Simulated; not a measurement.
Level of theory: DFT PBE, scalar-relativistic, plane waves, PAW. Cutoff 420 eV, Γ-centred meshes of about 0.25 Å⁻¹ or finer for metals and 0.3 Å⁻¹ for insulators (2π included), Gaussian smearing. No spin polarisation.

Temperature and zero-point effects are left out.

Two forms of TaF were relaxed alike.

1. Space group R-3m (No. 166), trigonal, a = 2.890 Å, c = 26.289 Å. Ta is surrounded by 3 F at 2.23 Å and 9 Ta at 2.89–3.05 Å; around F lie 3 Ta at 2.23 Å.

2. Space group C2/m (No. 12), monoclinic, a = 4.894 Å, b = 3.059 Å, c = 8.647 Å, β = 100.5°. Ta is surrounded by 3 F at 2.21–2.24 Å, 6 Ta at 2.84–2.89 Å and 3 Ta at 3.06–3.23 Å; F has 3 Ta at 2.21–2.24 Å.

Question: Which would you expect to be lower, and how large is the difference?

Answer: Cell 2 is lower, by 92 meV/atom. Cell 1 has space group R-3m (No. 166), 15.8 Å³/atom and no gap on its mesh; cell 2 has space group C2/m (No. 12), 15.9 Å³/atom and no gap. Both come from trial cells of a structure search.

No dispersion correction is applied, so the spacing and binding between layers, chains or molecules are poorly described (R-3m, C2/m), and this can change margins and order among such cells. These runs have no spin–orbit coupling, which can matter for Ta. Trial moments fell under 0.15 μB along the way in R-3m and C2/m; another start might hold them. Cells relaxed within their symmetry can be saddle points.

The monoclinic form is favoured by 92 meV/atom, although the two cells have almost the same volume and very similar Ta–F distances. Denser packing or stronger Ta–F bonding is therefore not an obvious explanation. The clearer contrast is in the metal framework, where the monoclinic cell has a wider spread of Ta–Ta contacts, some shorter and others longer than in the trigonal cell.

Formally monovalent tantalum keeps four valence electrons for metal–metal bonding. Uneven Ta–Ta contacts probably let these electrons fill bonding d states more effectively, at the cost of weakening the longer contacts. A different arrangement of fluorine-faced layers, with its weak interlayer attraction, is another possible contribution that the distances alone cannot separate. The absence of a gap in both forms fits delocalised Ta d electrons, so the distortion need not open a gap to lower the energy.

The ordering says nothing about whether TaF would survive disproportionation into tantalum metal and a higher fluoride such as TaF₅.

Wall-clock times, where recorded: PBE single point (4 runs, 4 atoms), 9.7 to 12 s each on one thread; PBE phonon run, 1.7 min on 3 threads; PBE cell relaxation (2 runs, 4 atoms), 3.3 to 6.9 min each on one thread. They ran on Arm Neoverse V2. Launch command of the longest: `dft run input.yaml --threads 1 --pin off --max-ram 2560MiB --backend cpu --events-out ev --progress --plain --runs-dir out`. The times give a sense of scale, and aren't a controlled comparison. The hosts were shared, and the program was a development build.
